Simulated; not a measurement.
A crystal relaxed with r2SCAN in a plane-wave code has space group I-42m (No. 121) and a = 5.069 Å, c = 10.103 Å.

```
atom  site       x       y       z
  Xx    2a  0.0000  0.0000  0.0000
   B    8i  0.2761  0.2761  0.3837
  Sb    4d  0.5000  0.0000  0.2500
  Sb    2b  0.5000  0.5000  0.0000
```

The r2SCAN gap is indirect, 0.88 eV (Γ to Γ–M (0.32 of the way from Γ)), below the direct gap of 0.91 eV at Γ. With HSE06 the valence top lies at Γ and the conduction bottom at Γ–M (0.32 of the way from Γ), 1.30 eV higher; the smallest vertical gap, at Γ, is 1.32 eV. With PBE the valence top lies at Γ and the conduction bottom at Γ–M (0.30 of the way from Γ), 0.75 eV higher; the smallest vertical gap, at Γ, is 0.79 eV. Meshes: r2SCAN 8×8×8, HSE06 4×4×4, PBE 8×8×8.

**Question.** Which element is Xx?
A. As
B. P
C. Bi
D. N

**Answer.** B. Xx is P: an ordered 8-atom cell of B4Sb3P on the zincblende lattice (I-42m). Around P lie 4 B at 1.99 Å; around B lie 1 P at 1.99 Å and 3 Sb at 2.25–2.30 Å; around Sb lie 4 B at 2.25 Å; around Sb lie 4 B at 2.30 Å.

All values are calculated for a non-magnetic cell, which may be hypothetical.

No spin-orbit coupling is included; it can move band edges with weight on the heavy atoms by tenths of an eV.

Where an edge lies off the special points, it is a point of the mesh or the k point where a search put PBE's edge or least direct gap, reused for the other functionals, whose own edges may lie a little apart.

The meshes of the hybrids are coarse, so their gaps aren't converged to the digits shown.

Run times: 6 timed runs behind this (inputs of 8 atoms) took 16 s to 2.3 min of wall time each (median 35 s), on 4 threads of Arm Neoverse V1. Of these: PBE band structure, 16 s; r2SCAN single point, 21 s; PBE relaxation, 30 s; r2SCAN relaxation, 40 s; HSE06 single point, 2.2 min. This isn't a like-for-like benchmark. The hosts were shared with other jobs. The program was a development build.
